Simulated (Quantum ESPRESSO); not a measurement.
A Quantum ESPRESSO 7.5 run (LDA) on a crystal of composition MoS2 lists these optical modes at the zone centre:

| symmetry | cm⁻¹ | components | active in |
| --- | --- | --- | --- |
| E'' | 289 | 2 | Raman |
| E' | 391 | 2 | IR and Raman |
| A'1 | 411 | 1 | Raman |
| A''2 | 477 | 1 | IR |

How many atoms does the primitive cell hold, does the slab have a centre of inversion, and what is its point group?

6 optical and 3 acoustic modes make 3 atoms. No label carries g or u, so there is no centre of inversion. The point group is -6m2 (space group P-6m2, No. 187).

The cell:

```
CELL_PARAMETERS angstrom
3.13000 0.00000 0.00000
-1.56500 2.71066 0.00000
0.00000 0.00000 20.00000
ATOMIC_POSITIONS crystal
Mo 0.33333 0.66667 0.50000
S 0.66667 0.33333 0.57747
S 0.66667 0.33333 0.42253
```

Caveat: on a mesh that holds Γ this program's dielectric tensor can be off by some percent beyond the error of the mesh.

Time and hardware: the LDA phonon run behind this took 18 min (wall time) on one thread of AMD EPYC 7R43 (Zen 3). The host was shared with other jobs.
